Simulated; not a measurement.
# AlCl (I4/mmm): further runs

Runs on AlCl. Level: PBE. Tasks: relaxation of the atoms.

Everything below comes from runs of the program. Logs are shortened: lines on timing, memory, paths and dates and some standing lists are left out, and cuts for length are marked.

**1. The cell of the first run**

It takes space group I4/mmm (No. 139, tetragonal). Conventional cell: a = 4.029 Å, b = 4.029 Å, c = 5.469 Å, α = 90.00°, β = 90.00°, γ = 90.00°. Al (site symmetry 4/mmm) has 6 Cl at 2.73 to 2.85 Å as nearest neighbours. Around Cl (site symmetry 4/mmm) lie 6 Al at 2.73 to 2.85 Å.

The cell was built by a generator and needn't be a form met in nature.

**2. Relaxation of the atoms, PBE (strained by -4 %)**

File input.yaml:

```yaml
crystal:
  lattice:
    - [0.0, 2.84863476, 2.7346893696]
    - [2.84863476, 0.0, 2.7346893696]
    - [2.84863476, 2.84863476, 0.0]
  atoms:
    - { symbol: Al, position: [0.5, 0.5, 0.5] }
    - { symbol: Cl, position: [0.0, 0.0, 0.0] }
hamiltonian:
  xc: pbe
  pseudopotentials: { kind: paw }
kpoints:
  mp_grid: { grid: [8, 8, 8] }
scf:
  occupations: { method: fermi_dirac, width: 0.05 }
output:
  forces: true
  stress: true
  eigenvalues: true
relax:
  f_tol: 0.01
  max_steps: 40
```

Potentials or basis: built-in PAW.

On the command line:

```bash
$ dft run input.yaml --threads 2 --pin off --max-ram 5632MiB --backend cpu --events-out ev --progress --plain --runs-dir out
```

Log:

```text
Warning: output.stress: scf.convergence.dr2_threshold = 1e-7 eV (the SCF's general default) is looser than the 2e-10 eV advised for a printed stress (1e-10 eV for each atom of the cell: 2). What an SCF threshold leaves in a stress goes as its square root, and in the free energy as the threshold itself, and one threshold admits the most on a small cell: of the crystals measured, under no hybrid functional and no lock of the moments, on runs that ended without the residual-converged pass, on stresses that held no estimate of that error, the worst erred by over 100 MPa in a component at 1e-7 eV an atom and by under 5 at 1e-10. Every solve of this run answers to scf.convergence.dr2_threshold, and the tensor of one is reported: a single SCF on the reported geometry and on this run's grids (its basis.xc_grid and basis.ecutrho_ratio typed), with scf.convergence.dr2_threshold at 2e-10 eV or tighter, prints it and tightens no other solve. Else set scf.convergence.dr2_threshold to 2e-10 eV or tighter. The threshold is an SCF's pass mark: one that does not reach it within its budget of iterations ends unconverged, or closes short of it on a stop that the run arms, and scf.convergence.dr2_threshold's page says what that costs each kind of run
Warning: RAYON_NUM_THREADS=2 ignored (pool sized by the plan → 2); use --threads N
Engine: dft, aarch64-unknown-linux-gnu
Pseudopotentials: kind: paw
Pseudopotential: Al, paw, valence charge 3, recommended cutoff 420 eV (normal), Al.paw
Pseudopotential: Cl, paw, valence charge 7, recommended cutoff 420 eV (normal), Cl.paw
Functional definition: PBE
  parameter kappa = 0.804
  parameter beta = 0.06672455060314922
  exchange = pbe_x(kappa = kappa, mu = beta*pi^2/3)
  correlation = pbe_c(beta = beta)
Crystal: 2 atoms, lattice volume = 44.382 Å³
Basis set: ecut = 420 eV, 877 PW (Γ), exchange–correlation on 54×54×54 points (8 copies of the dense FFT grid, shifted against one another)
Bands: 9, of which v1, the nominal top of the filled ones, is band 5 counted from 1 (4 counted from 0)
Symmetry: 16 space group operations
Space group: I4/mmm (ITA 139), of the structure as read, at distance tolerance 3.5e-5 Å
k-points: 59 of 512
Non-local potential: Al, projectors of the file, l = 0: 2, l = 1: 2, l = 2: 1
Non-local potential: Cl, projectors of the file, l = 0: 2, l = 1: 2, l = 2: 2
PAW form: soft (Blöchl's): semilocal exchange-correlation on the pseudo side does not see the compensation charge
PAW one-centre angular grid: Al, 110 points (default); XC on 64 Gauss nodes
PAW one-centre angular grid: Cl, 110 points (default); XC on 64 Gauss nodes
Initial density: superposition of atomic densities (neutral atoms: chi_scale 0, normalization atom), corrected by the library's trained network
Initial wavefunctions: pseudopotential atomic-orbital guess
Functional: x = pbe(κ = 0.804, μ = 0.2195149727645171), c = pbe(β = 0.06672455060314922)
SCF iter   1: F=—  HF=-1617.274606 eV  |F-HF|=—  |Δ(HF+E_count)|=         —  Δρ=4.76e-3  dr2=2.07e-2  ethr=1.77e-3  ⟨swp⟩=5.9  Hψ=4014  notcnv=0
preconditioner: auto → none  [insulator: Δε(μ)=0.687 eV  Ē_g=11.177 eV  σ=0.050 eV  W_gap=1.00  n_scr=8 (ndim 8)  ℏωp=17.6 eV  f_vac=0.000  D(μ)=0.00/eV (n_scr^D=0)  ε∞_Penn≈3.5]
SCF iter   2: F=—  HF=-1617.269025 eV  |F-HF|=—  |Δ(HF+E_count)|=   5.58e-3  Δρ=2.51e-3  dr2=2.87e-3  ethr=2.07e-4  ⟨swp⟩=2.7  Hψ=1499  notcnv=0
SCF iter   3: F=—  HF=-1617.268405 eV  |F-HF|=—  |Δ(HF+E_count)|=   6.20e-4  Δρ=8.11e-4  dr2=2.34e-4  ethr=2.87e-5  ⟨swp⟩=2.4  Hψ=836  notcnv=0
SCF iter   4: F=—  HF=-1617.268522 eV  |F-HF|=—  |Δ(HF+E_count)|=   1.16e-4  Δρ=1.03e-4  dr2=6.84e-6  ethr=2.34e-6  ⟨swp⟩=2.3  Hψ=805  notcnv=0
SCF iter   5: F=—  HF=-1617.268517 eV  |F-HF|=—  |Δ(HF+E_count)|=   4.50e-6  Δρ=3.98e-5  dr2=1.02e-6  ethr=6.84e-8  ⟨swp⟩=2.1  Hψ=803  notcnv=0
SCF iter   6: F=-1617.268517 eV  HF=-1617.268517 eV  |F-HF|=7.55e-8  |Δ(HF+E_count)|=   2.93e-7  Δρ=1.21e-5  dr2=9.37e-8  ethr=1.00e-9  ⟨swp⟩=3.0  Hψ=2030  notcnv=0
SCF 1 converged in 6 iterations: F = -1617.268517 eV  dr2 = 9.37e-8
relax step   1: F+E_penalty+E_count = -1617.26851669 eV  Δ(F+E_penalty+E_count) = +0.000e0 eV  max|allowed force component| = 2.514e-30 eV/Å  Δτ_max = 0.0000 Å  (6 SCF iters, accepted)
SCF converged after 6 iterations
Free energy (F): -1617.268517 eV
Harris-Foulkes:  -1617.268517 eV  (|F-HF|=7.55e-8)
Internal energy: -1617.268470 eV  (E = F + TS)
E sigma→0 (E₀):  -1617.268494 eV
Entropy (-TS):   -0.000046 eV (-0.023 meV/atom)
Fermi energy:    6.360312 eV
--- Per-component energies (eV) ---
  E_band       = -12.770763
  E_kinetic    = 180.614298
  E_local      = -251.335624  (includes V_loc(G=0)·N_el)
  E_nonlocal   = 41.343169
  E_hartree    = 82.872934
  E_xc         = -145.513957
  E_vxc        = -149.066524  (∫ρ·V_xc dr)
  E_paw        = -1126.132904  (= ΣΔE_a)
  E_vpaw       = -0.077037  (= ΣTr[D̂ρ^β])
  E_aug_tail   = 0.000090  (compensation charges beyond the density's cutoff)
  E_ewald      = -399.116476
  E_smearing   = -0.000046  (= −TS)
  E_closure    = 0.000000  (closes the sum)
  Σ components = -1617.268517   (vs F -1617.268517, Δ=0.00e0)
--- Forces (eV/Å), atoms counted from 1 ---
  atom   1  Al     0.00000000     0.00000000    -0.00000000
  atom   2  Cl    -0.00000000     0.00000000     0.00000000
  max |Σ_I F_I| component: 1.58e-30 eV/Å
--- Stress (GPa, compression-positive) ---
        6.480212       0.000000      -0.000000
        0.000000       6.480212      -0.000000
       -0.000000      -0.000000       9.695644
  P = ⅓ Tr σ = 7.5520 GPa (75.520 kbar)
--- Band table (eV; the first three rows and the last of 59) ---
  k-point 0: bands = ["-11.4492", "1.0757", "1.2988", "1.2988", "2.1080", "11.1803", "11.1803", "11.4833", "11.4833"]
  k-point 1: bands = ["-11.3898", "0.2420", "1.1474", "1.2571", "3.1186", "10.0454", "10.3056", "10.7447", "11.7461"]
  k-point 2: bands = ["-11.2398", "-0.8668", "1.0996", "1.1616", "4.3661", "8.6568", "9.2181", "9.6074", "12.3788"]
  k-point 58: bands = ["-10.8557", "-1.1145", "0.3082", "0.3082", "2.7216", "8.3716", "10.6889", "11.2227", "11.2227"]
--- Relaxed structure (1 steps of the walk, 1 accepted, 0 SCFs on fresh bases) ---
  F+E_penalty+E_count = -1617.26851669 eV   max|allowed force component| = 2.514e-30 eV/Å
  atoms:
    - { symbol: Al, position: [0.5, 0.5, 0.4999999999999999] }
    - { symbol: Cl, position: [0.0, 0.0, 0.0] }
```

Wall time 1.6 s (2 threads of Arm Neoverse N1, shared host); peak memory 0.3 GiB.

Results:

```yaml
Free_energy: -1617.2685 eV
Pressure_after_relaxing: 7.6 GPa
Band_gap_on_the_k_mesh: 0.68 eV, indirect (least direct gap 0.82 eV)
```

Stress tensor (GPa, compression positive):
```
6.48 0.00 0.00
0.00 6.48 0.00
0.00 0.00 9.70
```

Final structure:
```
Al Cl
1.0
     0.00000    2.84863    2.73469
     2.84863    0.00000    2.73469
     2.84863    2.84863    0.00000
Al Cl
1 1
Direct
  0.50000 0.50000 0.50000
  0.00000 0.00000 0.00000
```

Caveat: the relaxation stopped at its first step, so nothing moved; the thresholds are loose for stress. A k mesh can miss the band edges.

**3. Relaxation of the atoms, PBE (strained by -2 %)**

input.yaml, as its differences from that of step 2:

```diff
@@ -2,4 +2,4 @@
   lattice:
-    - [0.0, 2.84863476, 2.7346893696]
-    - [2.84863476, 0.0, 2.7346893696]
+    - [0.0, 2.84863476, 2.7916620648]
+    - [2.84863476, 0.0, 2.7916620648]
     - [2.84863476, 2.84863476, 0.0]
```

Potentials or basis: built-in PAW.

On the command line:

```bash
$ dft run input.yaml --threads 2 --pin off --max-ram 5632MiB --backend cpu --events-out ev --progress --plain --runs-dir out
```

It took 1.8 s on 2 threads of Arm Neoverse N1, shared host; peak memory 0.3 GiB.

It converged, with:

- Free energy: -1617.3180 eV
- Pressure after relaxing: 6.6 GPa
- Band gap on the k mesh: 0.67 eV, direct

Stress tensor (GPa, compression positive):
```
6.09 0.00 0.00
0.00 6.09 0.00
0.00 0.00 7.51
```

Final structure:
```
Al Cl
1.0
     0.00000    2.84863    2.79166
     2.84863    0.00000    2.79166
     2.84863    2.84863    0.00000
Al Cl
1 1
Cartesian
  2.8486 2.8486 2.7917
  0.0000 0.0000 0.0000
```

Levels at points of the mesh, in eV from the valence-band top:
| k point | band 1 | band 2 | band 3 | band 4 | band 5 | band 6 | band 7 | band 8 | band 9 |
| --- | --- | --- | --- | --- | --- | --- | --- | --- | --- |
| (0.00, 0.00, 0.00) | -17.40 | -4.84 | -4.74 | -4.74 | -4.00 | 5.21 | 5.21 | 5.40 | 5.43 |
| (0.00, 0.00, -0.50) | -16.98 | -7.86 | -4.95 | -4.95 | 0.00 | 0.67 | 2.29 | 2.41 | 7.32 |
| (0.00, -0.50, -0.50) | -16.88 | -6.97 | -5.70 | -5.54 | -3.32 | 2.47 | 4.08 | 5.10 | 5.45 |
| (-0.50, -0.50, 0.00) | -16.85 | -7.02 | -5.64 | -5.64 | -3.34 | 2.42 | 4.33 | 5.13 | 5.13 |

Caveat: the relaxation stopped at its first step, so nothing moved; the thresholds are loose for stress. A k mesh can miss the band edges.

**4. Relaxation of the atoms, PBE (strained by -1 %)**

input.yaml, as its differences from that of step 3:

```diff
@@ -2,4 +2,4 @@
   lattice:
-    - [0.0, 2.84863476, 2.7916620648]
-    - [2.84863476, 0.0, 2.7916620648]
+    - [0.0, 2.84863476, 2.8201484124]
+    - [2.84863476, 0.0, 2.8201484124]
     - [2.84863476, 2.84863476, 0.0]
```

On the command line:

```bash
$ dft run input.yaml --threads 2 --pin off --max-ram 5632MiB --backend cpu --events-out ev --progress --plain --runs-dir out
```

Wall time 1.9 s (2 threads of Arm Neoverse N1, shared host); peak memory 0.3 GiB.

The run converged. Its results:

* Free energy: -1617.3382 eV
* Pressure after relaxing: 6.1 GPa
* Band gap on the k mesh: 0.60 eV, direct

Stress tensor (GPa, compression positive):
```
5.89 0.00 0.00
0.00 5.89 0.00
0.00 0.00 6.56
```

Final structure:
```cif
data_structure
_symmetry_space_group_name_H-M 'P 1'
_symmetry_Int_Tables_number 1
_cell_length_a 4.0085
_cell_length_b 4.0085
_cell_length_c 4.0286
_cell_angle_alpha 59.834
_cell_angle_beta 59.834
_cell_angle_gamma 60.332
_cell_volume 45.77
loop_
_atom_site_label
_atom_site_type_symbol
_atom_site_fract_x
_atom_site_fract_y
_atom_site_fract_z
_atom_site_occupancy
Al1 Al 0.50000 0.50000 0.50000 1
Cl1 Cl 0.00000 0.00000 0.00000 1
```

Levels at points of the mesh, in eV from the valence-band top:
| k point | band 3 | band 4 | band 5 | band 6 | band 7 | band 8 |
| --- | --- | --- | --- | --- | --- | --- |
| (0.00, 0.00, 0.00) | -4.73 | -4.73 | -4.02 | 5.25 | 5.25 | 5.35 |
| (0.00, 0.00, -0.50) | -4.92 | -4.92 | 0.00 | 0.60 | 2.31 | 2.37 |
| (0.00, -0.50, -0.50) | -5.62 | -5.55 | -3.34 | 2.49 | 4.06 | 5.10 |
| (-0.50, -0.50, 0.00) | -5.60 | -5.60 | -3.35 | 2.47 | 4.19 | 5.11 |

Caveat: the relaxation stopped at its first step, so nothing moved; the thresholds are loose for stress.

**5. Overview**

```tsv
cell	gap on the mesh (eV)	pressure (GPa)
atoms relaxed from: strained by -4 %	0.68	7.6
atoms relaxed from: strained by -2 %	0.67	6.6
atoms relaxed from: strained by -1 %	0.60	6.1
```

Alike in all rows: task relaxation of the atoms; level PBE; potentials or basis built-in PAW; no spin polarisation; k mesh 8 × 8 × 8; cutoff (eV) 420; smearing fermi-dirac 0.05 eV.

Caveats: the relaxation stopped at its first step, so nothing moved; the thresholds are loose for stress.

Absolute energies hang on the potentials; compare differences alone.
